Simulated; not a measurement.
Theory: DFT PBE, scalar-relativistic, plane waves, PAW. The screen uses 420 eV, coarse Γ-centred meshes (up to 0.6 Å⁻¹ on the start cell), Gaussian smearing of 0.2 eV, tolerances of 0.08 eV/Å and 0.8 GPa and 16 steps at most, with the symmetry of each start kept. No spin polarisation. Energies are free energies per atom, good to about 0.1 eV/atom between metallic cells, end volumes are rough, and groups of ends are read at 0.1 Å.

Two unrelaxed guesses for AlAs4:

A.

```yaml
crystal:
  lattice:
    - [3.85000, 0.00000, 0.00000]
    - [-1.92500, 3.33420, 0.00000]
    - [0.00000, 0.00000, 16.50000]
  atoms:
    - { symbol: Al, position: [0.33333, 0.66667, 0.07400] }
    - { symbol: Al, position: [0.66667, 0.33333, 0.92600] }
    - { symbol: As, position: [0.66667, 0.33333, 0.08000] }
    - { symbol: As, position: [0.33333, 0.66667, 0.92000] }
    - { symbol: As, position: [0.00000, 0.00000, 0.23300] }
    - { symbol: As, position: [0.33333, 0.66667, 0.31200] }
    - { symbol: As, position: [0.66667, 0.33333, 0.46100] }
    - { symbol: As, position: [0.33333, 0.66667, 0.53900] }
    - { symbol: As, position: [0.00000, 0.00000, 0.76700] }
    - { symbol: As, position: [0.66667, 0.33333, 0.68800] }
```

B.

```yaml
crystal:
  lattice:
    - [5.39768, 0.00000, 0.00000]
    - [0.00000, 5.39768, 0.00000]
    - [0.00000, 0.00000, 3.66088]
  atoms:
    - { symbol: Al, position: [0.50000, 0.50000, 0.50000] }
    - { symbol: As, position: [0.82105, 0.50000, 0.50000] }
    - { symbol: As, position: [0.17895, 0.50000, 0.50000] }
    - { symbol: As, position: [0.50000, 0.82105, 0.50000] }
    - { symbol: As, position: [0.50000, 0.17895, 0.50000] }
```

**Question.** Compare their energies before and after the relaxation.

**Answer.** As given, A is lower by 5.44 eV/atom. Relaxed, A is lower by 0.62 eV/atom, so the order holds. A goes from P-3m1 at 21.2 Å³/atom to P-3m1 at 23.8 Å³/atom and gains 0.21 eV/atom. B goes from P4/mmm at 21.3 Å³/atom to P4/mmm at 33.2 Å³/atom and gains 5.02 eV/atom. The closest pair in A goes from Al–As at 2.23 Å to Al–As at 2.43 Å. The closest pair in B goes from Al–As at 1.73 Å to As–As at 2.26 Å. At the end: counting As atoms around Al (those within 1.25 times the shortest such distance or 1.15 times the sum of covalent radii, 1.27 where that leaves under three; a plus sign parts nearer from farther groups), A has Al 3+1 and B has Al 4. A holds As–As nets (shortest 2.58 Å); B holds As–As pairs (shortest 2.26 Å).

Weakly bound directions are ill-defined at this level, which has no dispersion term (P-3m1), and this can change margins and order among such cells.

Time and hardware: of two of the runs behind this (PBE cell relaxation; inputs of 5 to 10 atoms), the shorter needed 56 s of wall time and the longer 59 s, on one thread of Arm Neoverse V2. Launch command: `dft run input.yaml --threads 1 --pin off --max-ram 2560MiB --backend cpu --events-out ev --progress --plain --runs-dir out`. The hosts were shared, so the times are rough. The program was a development build.
